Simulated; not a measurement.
# Structures of CsAs3Os2: which is lowest?

Plane-wave DFT with scalar-relativistic PAW potentials, cutoff 420 eV, Γ-centred meshes chosen by cell and gap, Gaussian smearing with energies taken to zero width. Every cell was relaxed (cell and atoms) in a run of its own, within the symmetry of its start. Functional: PBE.

Relaxed structures (starts from databases or built by putting these elements on another compound's sites):
A. P6_3/mmc, 12 atoms in the computed cell, a = 3.833 Å, c = 21.241 Å; sites (symmetry × multiplicity) Cs -6m2 × 2, As -3m. × 2 + 3m. × 4, Os 3m. × 4; start: built
B. P6/mmm, 6 atoms in the computed cell, a = 7.015 Å, c = 3.113 Å; sites (symmetry × multiplicity) Cs 6/mmm × 1, As mmm × 3, Os -6m2 × 2; start: built

Q: Rank them by energy. Could pressure change the order?

A:
```tsv
structure	group	E − E(lowest) (meV/atom)	V (Å³/atom)	gap on mesh (eV)
A	P6_3/mmc	0.0	22.53	0.00
B	P6/mmm	120	22.11	0.00
```

A is lowest, 120 meV/atom under B. The two lowest differ in volume by under 3 %, too little for a first-order estimate of what pressure does to that pair (other pairs aren't weighed here); with rigid cells even 3 % in favour of the higher one would need about 28 GPa. Other structures may lie lower than all of these, and vibrations aren't counted.

Spin-orbit coupling is left out, which matters for the bands of heavy elements.

Of two timed runs behind this (PBE cell relaxation; inputs of 6 to 12 atoms), the shorter needed 81 s of wall time and the longer 5.4 min, on one thread of Arm Neoverse V2. Launch command: `dft run input.yaml --threads 1 --pin off --max-ram 2560MiB --backend cpu --events-out ev --progress --plain --runs-dir out`. The hosts were shared, so the times are rough. The program was a development build.
